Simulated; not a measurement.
MgF2: all-electron results

```xyz
3
Lattice="0.0000 2.4996 2.4996 2.4996 0.0000 2.4996 2.4996 2.4996 0.0000" Properties=species:S:1:pos:R:3 pbc="T T T"
Mg    0.0000    0.0000    0.0000
F     1.2498    1.2498    1.2498
F     3.7495    3.7495    3.7495
```

Atoms are numbered in the order listed.

The cell was built from the fluorite type and relaxed in the same program, and has space group Fm-3m; it needn't be a known or the stable phase.

All numbers are computed: DFT, PBE, all-electron LAPW, scalar-relativistic; DFT, PBE, PAW with the program's default frozen-core files, scalar-relativistic.

For LAPW: a Γ-centred 14×14×14 k mesh, Fermi–Dirac smearing of 0.05 eV, basis error target 1 meV/atom, no spin polarisation. PAW takes a cutoff of 420 eV at this cell. The runs share mesh, smearing and spin set-up. Values come from LAPW unless marked.

```
Band gap                                                                                                               : 6.17 eV, indirect from X (0.5, 0, 0.5) to Γ
Smallest direct gap on the path                                                                                        : 6.80 eV
Löwdin charges (with 0.12 e of the cell spilling out of the atomic basis, so their sizes and signs hang on that basis) : Mg1 1.63, F2 -0.76 e
Bader charges (from the PAW run)                                                                                       : Mg1 +1.79, F2 -0.90 e
Volume per atom                                                                                                        : 70.3 bohr³
Pressure at this cell                                                                                                  : 0.04 GPa
```

Run times: of two timed runs behind this (inputs of 3 atoms), the shorter took 11 s of wall time and the longer 19 s, on one thread (processor not recorded). The program was a development build.
